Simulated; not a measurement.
A relaxed cell of Al₃Ni₂ is given with its symmetry left out. The cell was found from a structure generator's guess, not taken from experiment.

The calculation used DFT PBE, scalar-relativistic, plane waves, PAW. Cutoff 420 eV, Γ-centred mesh, Gaussian smearing, no spin polarisation.

```
Al Ni
1.0
     2.77738    0.00000    0.00000
    -1.38869    2.40528    0.00000
     0.00000    0.00000   20.58473
Al Ni
6 4
Direct
  0.33333 0.66667 0.13561
  0.33333 0.66667 0.36439
  0.33333 0.66667 0.75000
  0.66667 0.33333 0.25000
  0.66667 0.33333 0.63561
  0.66667 0.33333 0.86439
  0.33333 0.66667 0.95246
  0.33333 0.66667 0.54754
  0.66667 0.33333 0.04754
  0.66667 0.33333 0.45246
```

Energies over the elements count from the elements' standard structures at the same level, with no fitted energy shifts.

Question: Find its symmetry and describe it.

Answer: P6_3/mmc (No. 194), with Al and Ni ordered on hcp sites. Conventional cell: a = 2.777 Å, c = 20.585 Å. Around Al on a site of symmetry 3m lie 3 Ni at 2.42 Å and 9 Al at 2.78–2.85 Å; Al on a site of symmetry -6m2 is surrounded by 12 Al at 2.78–2.85 Å; Ni has 3 Al at 2.42 Å, 3 Ni at 2.53 Å and 6 Ni at 2.78 Å.

Question: What is its formation energy per atom?

Answer: −0.11 eV/atom.

Question: Is it a metal?

Answer: Yes, bands cross the Fermi level on the 18×18×2 mesh.

The last run used an 18×18×2 mesh (in the run's order of axes) for its 10-atom cell and Gaussian smearing of 0.10 eV. Trial moments died out on the coarse mesh, so the last step has no spin; another magnetic start might hold. Symmetry constrained the relaxation, so the result can be a saddle point. Another cell of Al3Ni2 relaxed alike, in P6_3/mmc, lies 247 meV/atom lower, so this cell isn't the stable form at this level.

Wall-clock times with 10 atoms in the input, where recorded: PBE single point, 6.2 s; PBE cell relaxation (3 runs), 33 to 83 s each. They ran on one thread of Intel Xeon 6975P-C (Granite Rapids). Launch command: `dft run input.yaml --threads 1 --pin off --max-ram 2560MiB --backend cpu --events-out ev --progress --plain --runs-dir out`. This isn't a like-for-like benchmark. The hosts were shared, and the program was a development build.
